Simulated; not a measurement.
# LuHg (CsCl type): zero-pressure volume and bulk modulus with RPBE

What volume and stiffness does RPBE give for LuHg (CsCl type)?

Program: an electronic-structure code. Level of theory: DFT RPBE, scalar-relativistic, plane waves, PAW. These are calculated values, not measurements.

### 1 Starting point

The structure is cubic, space group Pm-3m (No. 221). Conventional cell: a = 3.607 Å, b = 3.607 Å, c = 3.607 Å, α = 90.00°, β = 90.00°, γ = 90.00°. Lu (site symmetry m-3m) has 8 Hg at 3.12 Å as nearest neighbours. Hg (site symmetry m-3m) is surrounded by 8 Lu at 3.12 Å.

Structure file:

```cif
data_structure
_symmetry_space_group_name_H-M 'Pm-3m'
_symmetry_Int_Tables_number 221
_cell_length_a 3.6070
_cell_length_b 3.6070
_cell_length_c 3.6070
_cell_angle_alpha 90.000
_cell_angle_beta 90.000
_cell_angle_gamma 90.000
_cell_volume 46.93
loop_
_atom_site_label
_atom_site_type_symbol
_atom_site_symmetry_multiplicity
_atom_site_Wyckoff_symbol
_atom_site_fract_x
_atom_site_fract_y
_atom_site_fract_z
_atom_site_occupancy
Lu1 Lu 1 a 0.00000 0.00000 0.00000 1
Hg1 Hg 1 b 0.50000 0.50000 0.50000 1
```

At PBE, an earlier run found 2.94 GPa for this cell of 23.464 Å³/atom (8×8×8 mesh), a metal on this mesh.

### 2 At the given cell

input.yaml

```yaml
crystal:
  lattice:
    - [3.6069977059, 0.0, 0.0]
    - [0.0, 3.6069977059, 0.0]
    - [0.0, 0.0, 3.6069977059]
  atoms:
    - { symbol: Lu, position: [0.0, 0.0, 0.0] }
    - { symbol: Hg, position: [0.5, 0.5, 0.5] }
basis:
  ecutwfc: 420
  ecutrho_ratio: 4
kpoints:
  mp_grid: { grid: [8, 8, 8] }
hamiltonian:
  xc: rpbe
scf:
  occupations: { method: gaussian, width: 0.05 }
output:
  forces: true
  stress: true
  eigenvalues: true
```

Started as:

```
$ dft run input.yaml --threads 4 --pin off --max-ram 6144MiB --backend cpu --events-out ev --progress --plain --runs-dir out
```

Log (excerpt; [...] marks lines left out):

```text
Warning: RAYON_NUM_THREADS=4 ignored (pool sized by the plan → 4); use --threads N
[...]
Pseudopotentials: kind: paw
Pseudopotential: Lu, paw, valence charge 25, recommended cutoff 420 eV (normal), Lu.paw
Pseudopotential: Hg, paw, valence charge 20, recommended cutoff 420 eV (normal), Hg.paw
Functional definition: RPBE
[...]
Crystal: 2 atoms, lattice volume = 46.929 Å³
Basis set: ecut = 420 eV, 925 PW (Γ), exchange–correlation on 50×50×50 points (8 copies of the dense FFT grid, shifted against one another)
Bands: 27, of which v1, the nominal top of the filled ones, is band 23 counted from 1 (22 counted from 0)
Symmetry: 48 space group operations
Space group: Pm-3m (ITA 221), of the structure as read, at distance tolerance 3.6e-5 Å
k-points: 35 of 512
[...]
SCF iter   1: F=—  HF=-28573.528933 eV  |F-HF|=—  |Δ(HF+E_count)|=         —  Δρ=2.74e-3  dr2=3.62e-3  ethr=1.77e-3  ⟨swp⟩=5.3  Hψ=4755  notcnv=0
[...]
SCF iter   8: F=-28573.527411 eV  HF=-28573.527411 eV  |F-HF|=5.03e-8  |Δ(HF+E_count)|=   1.11e-7  Δρ=7.71e-6  dr2=2.49e-8  ethr=2.22e-10  ⟨swp⟩=9.1  Hψ=5723  notcnv=0
[...]
SCF converged after 8 iterations
Free energy (F): -28573.527411 eV
[...]
E sigma→0 (E₀):  -28573.525730 eV
Entropy (-TS):   -0.003361 eV (-1.681 meV/atom)
Fermi energy:    17.011803 eV
[...]
--- Forces (eV/Å), atoms counted from 1 ---
  atom   1  Lu    -0.00000000    -0.00000000     0.00000000
  atom   2  Hg     0.00000000    -0.00000000    -0.00000000
[...]
--- Stress (GPa, compression-positive) ---
        5.537498       0.000000       0.000000
        0.000000       5.537498       0.000000
        0.000000      -0.000000       5.537498
  P = ⅓ Tr σ = 5.5375 GPa (55.375 kbar)
--- Band table (eV; the first three rows and the last of 35) ---
  k-point 0: bands = ["-98.6337", "-47.0712", "-47.0712", "-47.0712", "-39.9273", "-10.5207", "-10.5207", "-10.5207", "8.1851", "8.9283", "8.9283", "9.6029", "9.6029", "9.6029", "11.3630", "11.3630", "11.3630", "11.3687", "11.3687", "11.3687", "11.3866", "17.4797", "17.4797", "21.4688", [...]
[...]
```

It took 0.91 s on 4 threads of Arm Neoverse V2, shared host; peak memory 0.35 GiB.

This gives: volume 23.464 Å³/atom, pressure 5.54 GPa, a metal on this mesh.

### 3 Stepping to 24.331 Å³/atom

input.yaml: that of step 2 with these lines changed.

```diff
@@ -2,5 +2,5 @@
   lattice:
-    - [3.6069977059, 0.0, 0.0]
-    - [0.0, 3.6069977059, 0.0]
-    - [0.0, 0.0, 3.6069977059]
+    - [3.6508485422, 0.0, 0.0]
+    - [0.0, 3.6508485422, 0.0]
+    - [0.0, 0.0, 3.6508485422]
   atoms:
```

Started as:

```
$ dft run input.yaml --threads 4 --pin off --max-ram 6144MiB --backend cpu --events-out ev --progress --plain --runs-dir out
```

Log (excerpt; [...] marks lines left out):

```text
Warning: RAYON_NUM_THREADS=4 ignored (pool sized by the plan → 4); use --threads N
[...]
[... 4 set-up lines as earlier in the session ...]
[...]
Crystal: 2 atoms, lattice volume = 48.661 Å³
Basis set: ecut = 420 eV, 949 PW (Γ), exchange–correlation on 50×50×50 points (8 copies of the dense FFT grid, shifted against one another)
Bands: 27, of which v1, the nominal top of the filled ones, is band 23 counted from 1 (22 counted from 0)
[... 1 set-up line as earlier in the session ...]
Space group: Pm-3m (ITA 221), of the structure as read, at distance tolerance 3.7e-5 Å
k-points: 35 of 512
[...]
SCF iter   1: F=—  HF=-28573.572763 eV  |F-HF|=—  |Δ(HF+E_count)|=         —  Δρ=2.78e-3  dr2=4.65e-3  ethr=1.77e-3  ⟨swp⟩=5.3  Hψ=4701  notcnv=0
[...]
SCF iter   8: F=-28573.570678 eV  HF=-28573.570678 eV  |F-HF|=4.77e-10  |Δ(HF+E_count)|=   1.72e-8  Δρ=2.36e-6  dr2=2.13e-9  ethr=1.14e-10  ⟨swp⟩=5.8  Hψ=4340  notcnv=0
[...]
SCF converged after 8 iterations
Free energy (F): -28573.570678 eV
[...]
E sigma→0 (E₀):  -28573.568745 eV
Entropy (-TS):   -0.003866 eV (-1.933 meV/atom)
Fermi energy:    16.315089 eV
[...]
--- Forces (eV/Å), atoms counted from 1 ---
  atom   1  Lu    -0.00000000     0.00000000    -0.00000000
  atom   2  Hg     0.00000000     0.00000000     0.00000000
[...]
--- Stress (GPa, compression-positive) ---
        2.570784       0.000000       0.000000
        0.000000       2.570784      -0.000000
        0.000000       0.000000       2.570784
  P = ⅓ Tr σ = 2.5708 GPa (25.708 kbar)
--- Band table (eV; the first three rows and the last of 35) ---
  k-point 0: bands = ["-99.2426", "-47.6802", "-47.6802", "-47.6802", "-40.7238", "-11.3126", "-11.3126", "-11.3126", "7.6982", "8.3809", "8.3809", "8.9962", "8.9962", "8.9962", "10.5743", "10.5743", "10.5743", "10.5791", "10.5791", "10.5791", "10.5958", "16.7796", "16.7796", "20.6143", [...]
[...]
```

It took 0.99 s on 4 threads of Arm Neoverse V2, shared host; peak memory 0.36 GiB.

This gives: volume 24.331 Å³/atom, pressure 2.57 GPa, a metal on this mesh.

### 4 Stepping to 25.249 Å³/atom

input.yaml: that of step 3 with these lines changed.

```diff
@@ -2,5 +2,5 @@
   lattice:
-    - [3.6508485422, 0.0, 0.0]
-    - [0.0, 3.6508485422, 0.0]
-    - [0.0, 0.0, 3.6508485422]
+    - [3.696208583, 0.0, 0.0]
+    - [0.0, 3.696208583, 0.0]
+    - [0.0, 0.0, 3.696208583]
   atoms:
```

Started as:

```
$ dft run input.yaml --threads 4 --pin off --max-ram 6144MiB --backend cpu --events-out ev --progress --plain --runs-dir out
```

Log (excerpt; [...] marks lines left out):

```text
Warning: RAYON_NUM_THREADS=4 ignored (pool sized by the plan → 4); use --threads N
[...]
[... 4 set-up lines as earlier in the session ...]
[...]
Crystal: 2 atoms, lattice volume = 50.497 Å³
Basis set: ecut = 420 eV, 1021 PW (Γ), exchange–correlation on 50×50×50 points (8 copies of the dense FFT grid, shifted against one another)
Bands: 27, of which v1, the nominal top of the filled ones, is band 23 counted from 1 (22 counted from 0)
[... 2 set-up lines as earlier in the session ...]
k-points: 35 of 512
[...]
SCF iter   1: F=—  HF=-28573.587843 eV  |F-HF|=—  |Δ(HF+E_count)|=         —  Δρ=2.90e-3  dr2=6.17e-3  ethr=1.77e-3  ⟨swp⟩=5.2  Hψ=4587  notcnv=0
[...]
SCF iter   8: F=-28573.585024 eV  HF=-28573.585024 eV  |F-HF|=6.18e-10  |Δ(HF+E_count)|=   1.11e-8  Δρ=3.38e-6  dr2=3.24e-9  ethr=6.14e-11  ⟨swp⟩=5.1  Hψ=3891  notcnv=0
[...]
SCF converged after 8 iterations
Free energy (F): -28573.585024 eV
[...]
E sigma→0 (E₀):  -28573.583018 eV
Entropy (-TS):   -0.004012 eV (-2.006 meV/atom)
Fermi energy:    15.627883 eV
[...]
--- Forces (eV/Å), atoms counted from 1 ---
  atom   1  Lu     0.00000000     0.00000000     0.00000000
  atom   2  Hg     0.00000000     0.00000000     0.00000000
[...]
--- Stress (GPa, compression-positive) ---
        0.017265       0.000000       0.000000
        0.000000       0.017265       0.000000
        0.000000       0.000000       0.017265
  P = ⅓ Tr σ = 0.0173 GPa (0.173 kbar)
--- Band table (eV; the first three rows and the last of 35) ---
  k-point 0: bands = ["-99.8413", "-48.2792", "-48.2792", "-48.2792", "-41.5166", "-12.1007", "-12.1007", "-12.1007", "7.2214", "7.8391", "7.8391", "8.3985", "8.3985", "8.3985", "9.7893", "9.7893", "9.7893", "9.7933", "9.7933", "9.7933", "9.8090", "16.0874", "16.0874", "19.7677", [...]
[...]
```

Wall time 1 s (4 threads of Arm Neoverse V2, shared host); peak memory 0.36 GiB.

This gives: volume 25.249 Å³/atom, pressure 0.02 GPa, metallic.

### 5 Volume × 0.98 of the new zero

input.yaml: that of step 4 with these lines changed.

```diff
@@ -2,5 +2,5 @@
   lattice:
-    - [3.696208583, 0.0, 0.0]
-    - [0.0, 3.696208583, 0.0]
-    - [0.0, 0.0, 3.696208583]
+    - [3.6714010665, 0.0, 0.0]
+    - [0.0, 3.6714010665, 0.0]
+    - [0.0, 0.0, 3.6714010665]
   atoms:
```

Started as:

```
$ dft run input.yaml --threads 4 --pin off --max-ram 6144MiB --backend cpu --events-out ev --progress --plain --runs-dir out
```

Log (excerpt; [...] marks lines left out):

```text
Warning: RAYON_NUM_THREADS=4 ignored (pool sized by the plan → 4); use --threads N
[...]
[... 4 set-up lines as earlier in the session ...]
[...]
Crystal: 2 atoms, lattice volume = 49.487 Å³
Basis set: ecut = 420 eV, 949 PW (Γ), exchange–correlation on 50×50×50 points (8 copies of the dense FFT grid, shifted against one another)
Bands: 27, of which v1, the nominal top of the filled ones, is band 23 counted from 1 (22 counted from 0)
[... 2 set-up lines as earlier in the session ...]
k-points: 35 of 512
[...]
SCF iter   1: F=—  HF=-28573.583088 eV  |F-HF|=—  |Δ(HF+E_count)|=         —  Δρ=2.83e-3  dr2=5.33e-3  ethr=1.77e-3  ⟨swp⟩=5.3  Hψ=4711  notcnv=0
[...]
SCF iter   8: F=-28573.580752 eV  HF=-28573.580752 eV  |F-HF|=5.67e-8  |Δ(HF+E_count)|=   3.33e-8  Δρ=7.92e-6  dr2=3.18e-8  ethr=1.61e-10  ⟨swp⟩=5.3  Hψ=3854  notcnv=0
[...]
SCF converged after 8 iterations
Free energy (F): -28573.580752 eV
[...]
E sigma→0 (E₀):  -28573.578753 eV
Entropy (-TS):   -0.003998 eV (-1.999 meV/atom)
Fermi energy:    15.999382 eV
[...]
--- Forces (eV/Å), atoms counted from 1 ---
  atom   1  Lu    -0.00000000     0.00000000     0.00000000
  atom   2  Hg     0.00000000    -0.00000000     0.00000000
[...]
--- Stress (GPa, compression-positive) ---
        1.357005       0.000000      -0.000000
        0.000000       1.357005      -0.000000
        0.000000      -0.000000       1.357005
  P = ⅓ Tr σ = 1.3570 GPa (13.570 kbar)
--- Band table (eV; the first three rows and the last of 35) ---
  k-point 0: bands = ["-99.5169", "-47.9546", "-47.9546", "-47.9546", "-41.0871", "-11.6738", "-11.6738", "-11.6738", "7.4791", "8.1330", "8.1330", "8.7223", "8.7223", "8.7223", "10.2148", "10.2148", "10.2148", "10.2192", "10.2192", "10.2192", "10.2355", "16.4619", "16.4619", "20.2259", [...]
[...]
```

It took 1 s on 4 threads of Arm Neoverse V2, shared host; peak memory 0.36 GiB.

In short: volume 24.744 Å³/atom, pressure 1.36 GPa, a metal on this mesh.

### 6 Volume × 1.02 of the new zero

input.yaml: that of step 5 with these lines changed.

```diff
@@ -2,5 +2,5 @@
   lattice:
-    - [3.6714010665, 0.0, 0.0]
-    - [0.0, 3.6714010665, 0.0]
-    - [0.0, 0.0, 3.6714010665]
+    - [3.7206874989, 0.0, 0.0]
+    - [0.0, 3.7206874989, 0.0]
+    - [0.0, 0.0, 3.7206874989]
   atoms:
```

Started as:

```
$ dft run input.yaml --threads 4 --pin off --max-ram 6144MiB --backend cpu --events-out ev --progress --plain --runs-dir out
```

Log (excerpt; [...] marks lines left out):

```text
Warning: RAYON_NUM_THREADS=4 ignored (pool sized by the plan → 4); use --threads N
[...]
[... 4 set-up lines as earlier in the session ...]
[...]
Crystal: 2 atoms, lattice volume = 51.507 Å³
Basis set: ecut = 420 eV, 1021 PW (Γ), exchange–correlation on 50×50×50 points (8 copies of the dense FFT grid, shifted against one another)
Bands: 27, of which v1, the nominal top of the filled ones, is band 23 counted from 1 (22 counted from 0)
[... 2 set-up lines as earlier in the session ...]
k-points: 35 of 512
[...]
SCF iter   1: F=—  HF=-28573.584004 eV  |F-HF|=—  |Δ(HF+E_count)|=         —  Δρ=2.99e-3  dr2=6.99e-3  ethr=1.77e-3  ⟨swp⟩=5.1  Hψ=4638  notcnv=0
[...]
SCF iter   8: F=-28573.581253 eV  HF=-28573.581253 eV  |F-HF|=8.96e-9  |Δ(HF+E_count)|=   3.21e-8  Δρ=4.30e-6  dr2=9.45e-9  ethr=1.00e-10  ⟨swp⟩=5.4  Hψ=3968  notcnv=0
[...]
SCF converged after 8 iterations
Free energy (F): -28573.581253 eV
[...]
E sigma→0 (E₀):  -28573.579272 eV
Entropy (-TS):   -0.003962 eV (-1.981 meV/atom)
Fermi energy:    15.271697 eV
[...]
--- Forces (eV/Å), atoms counted from 1 ---
  atom   1  Lu    -0.00000000     0.00000000     0.00000000
  atom   2  Hg     0.00000000    -0.00000000     0.00000000
[...]
--- Stress (GPa, compression-positive) ---
       -1.183778       0.000000       0.000000
        0.000000      -1.183778       0.000000
        0.000000       0.000000      -1.183778
  P = ⅓ Tr σ = -1.1838 GPa (-11.838 kbar)
--- Band table (eV; the first three rows and the last of 35) ---
  k-point 0: bands = ["-100.1536", "-48.5918", "-48.5918", "-48.5918", "-41.9302", "-12.5119", "-12.5119", "-12.5119", "6.9743", "7.5549", "7.5549", "8.0862", "8.0862", "8.0862", "9.3795", "9.3795", "9.3795", "9.3832", "9.3832", "9.3832", "9.3983", "15.7273", "15.7273", "19.3269", [...]
[...]
```

Run time: 1 s. Hardware: 4 threads of Arm Neoverse V2, shared host; peak memory 0.36 GiB.

Result: volume 25.754 Å³/atom, pressure -1.18 GPa, metallic.

### 7 Volume × 0.96 of the new zero

input.yaml: that of step 6 with these lines changed.

```diff
@@ -2,5 +2,5 @@
   lattice:
-    - [3.7206874989, 0.0, 0.0]
-    - [0.0, 3.7206874989, 0.0]
-    - [0.0, 0.0, 3.7206874989]
+    - [3.6462536947, 0.0, 0.0]
+    - [0.0, 3.6462536947, 0.0]
+    - [0.0, 0.0, 3.6462536947]
   atoms:
```

Started as:

```
$ dft run input.yaml --threads 4 --pin off --max-ram 6144MiB --backend cpu --events-out ev --progress --plain --runs-dir out
```

Log (excerpt; [...] marks lines left out):

```text
Warning: RAYON_NUM_THREADS=4 ignored (pool sized by the plan → 4); use --threads N
[...]
[... 4 set-up lines as earlier in the session ...]
[...]
Crystal: 2 atoms, lattice volume = 48.478 Å³
Basis set: ecut = 420 eV, 949 PW (Γ), exchange–correlation on 50×50×50 points (8 copies of the dense FFT grid, shifted against one another)
Bands: 27, of which v1, the nominal top of the filled ones, is band 23 counted from 1 (22 counted from 0)
[... 2 set-up lines as earlier in the session ...]
k-points: 35 of 512
[...]
SCF iter   1: F=—  HF=-28573.569372 eV  |F-HF|=—  |Δ(HF+E_count)|=         —  Δρ=2.77e-3  dr2=4.51e-3  ethr=1.77e-3  ⟨swp⟩=5.5  Hψ=4692  notcnv=0
[...]
SCF iter   8: F=-28573.567556 eV  HF=-28573.567556 eV  |F-HF|=7.13e-9  |Δ(HF+E_count)|=   1.36e-8  Δρ=3.22e-6  dr2=5.33e-9  ethr=9.85e-11  ⟨swp⟩=5.5  Hψ=4187  notcnv=0
[...]
SCF converged after 8 iterations
Free energy (F): -28573.567556 eV
[...]
E sigma→0 (E₀):  -28573.565646 eV
Entropy (-TS):   -0.003821 eV (-1.910 meV/atom)
Fermi energy:    16.386646 eV
[...]
--- Forces (eV/Å), atoms counted from 1 ---
  atom   1  Lu    -0.00000000     0.00000000     0.00000000
  atom   2  Hg     0.00000000    -0.00000000     0.00000000
[...]
--- Stress (GPa, compression-positive) ---
        2.856601       0.000000       0.000000
        0.000000       2.856601       0.000000
        0.000000      -0.000000       2.856601
  P = ⅓ Tr σ = 2.8566 GPa (28.566 kbar)
--- Band table (eV; the first three rows and the last of 35) ---
  k-point 0: bands = ["-99.1802", "-47.6178", "-47.6178", "-47.6178", "-40.6417", "-11.2310", "-11.2310", "-11.2310", "7.7480", "8.4371", "8.4371", "9.0583", "9.0583", "9.0583", "10.6557", "10.6557", "10.6557", "10.6606", "10.6606", "10.6606", "10.6775", "16.8515", "16.8515", "20.7022", [...]
[...]
```

Run time: 0.99 s. Hardware: 4 threads of Arm Neoverse V2, shared host; peak memory 0.36 GiB.

This gives: volume 24.239 Å³/atom, pressure 2.86 GPa, a metal on this mesh.

### 8 Volume × 1.04 of the new zero

input.yaml: that of step 7 with these lines changed.

```diff
@@ -2,5 +2,5 @@
   lattice:
-    - [3.6462536947, 0.0, 0.0]
-    - [0.0, 3.6462536947, 0.0]
-    - [0.0, 0.0, 3.6462536947]
+    - [3.7448484843, 0.0, 0.0]
+    - [0.0, 3.7448484843, 0.0]
+    - [0.0, 0.0, 3.7448484843]
   atoms:
```

Started as:

```
$ dft run input.yaml --threads 4 --pin off --max-ram 6144MiB --backend cpu --events-out ev --progress --plain --runs-dir out
```

Log (excerpt; [...] marks lines left out):

```text
Warning: RAYON_NUM_THREADS=4 ignored (pool sized by the plan → 4); use --threads N
[...]
[... 4 set-up lines as earlier in the session ...]
[...]
Crystal: 2 atoms, lattice volume = 52.517 Å³
Basis set: ecut = 420 eV, 1021 PW (Γ), exchange–correlation on 54×54×54 points (8 copies of the dense FFT grid, shifted against one another)
Bands: 27, of which v1, the nominal top of the filled ones, is band 23 counted from 1 (22 counted from 0)
[... 2 set-up lines as earlier in the session ...]
k-points: 35 of 512
[...]
SCF iter   1: F=—  HF=-28573.573354 eV  |F-HF|=—  |Δ(HF+E_count)|=         —  Δρ=3.07e-3  dr2=7.85e-3  ethr=1.77e-3  ⟨swp⟩=5.1  Hψ=4642  notcnv=0
[...]
SCF iter   8: F=-28573.570364 eV  HF=-28573.570364 eV  |F-HF|=2.23e-8  |Δ(HF+E_count)|=   2.70e-9  Δρ=5.76e-6  dr2=1.82e-8  ethr=8.13e-11  ⟨swp⟩=5.2  Hψ=3909  notcnv=0
[...]
SCF converged after 8 iterations
Free energy (F): -28573.570364 eV
[...]
E sigma→0 (E₀):  -28573.568400 eV
Entropy (-TS):   -0.003929 eV (-1.965 meV/atom)
Fermi energy:    14.929804 eV
[...]
--- Forces (eV/Å), atoms counted from 1 ---
  atom   1  Lu     0.00000000     0.00000000     0.00000000
  atom   2  Hg     0.00000000    -0.00000000    -0.00000000
[...]
--- Stress (GPa, compression-positive) ---
       -2.259887       0.000000       0.000000
        0.000000      -2.259887       0.000000
        0.000000       0.000000      -2.259887
  P = ⅓ Tr σ = -2.2599 GPa (-22.599 kbar)
--- Band table (eV; the first three rows and the last of 35) ---
  k-point 0: bands = ["-100.4551", "-48.8938", "-48.8938", "-48.8938", "-42.3290", "-12.9083", "-12.9083", "-12.9083", "6.7371", "7.2797", "7.2797", "7.7846", "7.7846", "7.7846", "8.9844", "8.9844", "8.9844", "8.9877", "8.9877", "8.9877", "9.0022", "15.3808", "15.3808", "18.9025", [...]
[...]
```

It took 1 s on 4 threads of Arm Neoverse V2, shared host; peak memory 0.36 GiB.

Read off: volume 26.259 Å³/atom, pressure -2.26 GPa, metallic.

### 9 Energy and pressure against volume

Energies have the smearing extrapolated to zero and count from the lowest point.

```
volume (Å³/atom)  energy (meV/atom)  pressure (GPa)
          24.239               8.69            2.86
          24.744               2.13            1.36
          25.249               0.00            0.02
          25.754               1.87           -1.18
          26.259               7.31           -2.26
```

volume (Å³/atom), energy (meV/atom) and a bar:
```
    24.24        8.7 ##############################
    24.74        2.1 #######
    25.25        0.0 
    25.75        1.9 ######
    26.26        7.3 #########################
```

### 10 Outcome

| quantity | value |
| --- | --- |
| V0 | 25.256 Å³/atom |
| B0 | 63 GPa |
| gap on the mesh | none (metal) |
| time in all | 6.9 s |

What this shows: RPBE puts the minimum at 25.26 Å³/atom, +7.6 % from the cell given, which stood at 2.9 GPa under PBE, with a bulk modulus of 63 GPa. The PAW datasets were made for PBE. Spin–orbit coupling is left out, though the cell holds Hg; in elements this heavy it can shift levels and gaps by tenths of an eV.
